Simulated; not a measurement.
The cell is Ga2PN as one 8-atom ordering (Cm) on the wurtzite lattice; cell and atoms were relaxed with r2SCAN. N is surrounded by 4 Ga at 2.03–2.07 Å; N is surrounded by 4 Ga at 1.95–2.09 Å; Ga is surrounded by 3 N at 2.03–2.09 Å and 1 P at 2.36 Å; Ga is surrounded by 2 N at 2.06–2.07 Å and 2 P at 2.28 Å; P is surrounded by 4 Ga at 2.28–2.32 Å; P is surrounded by 4 Ga at 2.25–2.36 Å; Ga is surrounded by 1 N at 1.95 Å and 3 P at 2.25–2.28 Å; Ga is surrounded by 2 N at 2.04 Å and 2 P at 2.29–2.32 Å.

Space group Cm (No. 8). a = 12.950 Å, b = 3.529 Å, c = 6.086 Å, α = 90.00°, β = 117.19°, γ = 90.00°

| atom | site | symmetry | x | y | z |
| --- | --- | --- | --- | --- | --- |
| N | 2a | m | 0.9915 | 0.0000 | 0.6574 |
| N | 2a | m | 0.7586 | 0.5000 | 0.5940 |
| Ga | 2a | m | 0.8157 | 0.0000 | 0.5021 |
| Ga | 2a | m | 0.5800 | 0.5000 | 0.4477 |
| P | 2a | m | 0.5082 | 0.0000 | 0.1848 |
| P | 2a | m | 0.7413 | 0.0000 | 0.0692 |
| Ga | 2a | m | 0.8115 | 0.5000 | 0.9505 |
| Ga | 2a | m | 0.5433 | 0.0000 | 0.8442 |

The questions ask for values computed with an electronic-structure code on this geometry. Simulation only: spin-unpolarised, and no claim that this is the phase found in nature.

Question: What gap does PBE give, and where are the band edges?

Answer: With PBE the valence top at Γ–M₂ (0.10 of the way from Γ) and the conduction bottom at Γ reach the same energy, so the least gap is zero; the least direct gap is 0.03 eV.

Question: Estimate the gap with r2SCAN on 8×8×6.

Answer: The r2SCAN gap is direct at Γ: 0.15 eV.

Question: What does HSE06 give for the gap (4×4×4 mesh)?

Answer: With HSE06 the gap is 0.65 eV and direct, at Γ.

Question: What do these levels agree on?

Answer: The levels disagree on the kind of gap: direct with r2SCAN, HSE06; zero gap with PBE.

Gaps or overlaps of about a tenth of an eV are at the limit of these meshes: between the points read a gap can be smaller or closed.

The meshes of the hybrids are coarse, so their gaps aren't converged to the digits shown.

Wall-clock times with 8 atoms in the input: PBE band structure, 11 s; r2SCAN single point, 20 s; r2SCAN relaxation, 35 s; PBE relaxation, 55 s; HSE06 single point, 1.9 min. They ran on 4 threads of Intel Xeon 6975P-C (Granite Rapids). Launch command: `dft run input.yaml --threads 4 --pin off --max-ram 6451MiB --backend cpu --events-out ev --progress --plain --runs-dir out`. Each time covers all that its run computed. The hosts were shared with other jobs. The program was a development build.
